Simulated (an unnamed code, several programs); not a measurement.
Rocksalt TlCl, relaxed with PBE in the unnamed code (plane waves, PAW): the symmetry is Fm-3m (No. 225, cubic); conventional cell a = 6.531 Å, 34.83 Å³ an atom. Tl is surrounded by 6 Cl at 3.27 Å; Cl is surrounded by 6 Tl at 3.27 Å. The cell was then scaled with its shape and fractional coordinates held. Computed, not measured; no magnetism was allowed, and whether the structure is a known phase isn't checked.

| V (Å³/atom) | E (meV/atom) |
| --- | --- |
| 32.738 | 8.13 |
| 34.827 | 0.00 |
| 35.872 | 1.63 |
| 36.917 | 6.24 |

**Question.** Pass a cubic E = c₀ + c₁u + c₂u² + c₃u³, with u = V − 35.088 Å³, through these points.

**Answer.** c₀ = 0.09, c₁ = +0.779, c₂ = 1.576, c₃ = -0.0898 (meV and Å³).

**Question.** Where is the minimum, and what bulk modulus follows?

**Answer.** dE/du = 0 at u = -0.242, so V₀ = 34.85 Å³. B = V₀ d²E/dV² = 34.85 × (2c₂ + 6c₃u) = 34.85 × 3.281 = 114 meV/Å³, and 1 meV/Å³ is 0.16022 GPa: 18 GPa. A third-order Birch-Murnaghan fit to all five points gives 34.84 Å³ and 18 GPa.

**Question.** Predict the energy and the pressure at the withheld volume, 33.782 Å³.

**Answer.** With u = -1.306: E ≈ 1.96 meV and P = −dE/dV ≈ +0.61 GPa. The run gives 1.93 meV and, from its stress, +0.60 GPa.

Time and hardware: 5 of the runs behind this (PBE single point; inputs of 2 atoms) took 0.67 to 0.76 s of wall time each (median 0.73 s), on 2 threads of Arm Neoverse V1. Launch command: `dft run input.yaml --threads 2 --pin off --max-ram 2764MiB --backend cpu --events-out ev --progress --plain --runs-dir out`. The hosts were shared, so the times are rough. The unnamed code was a development build.
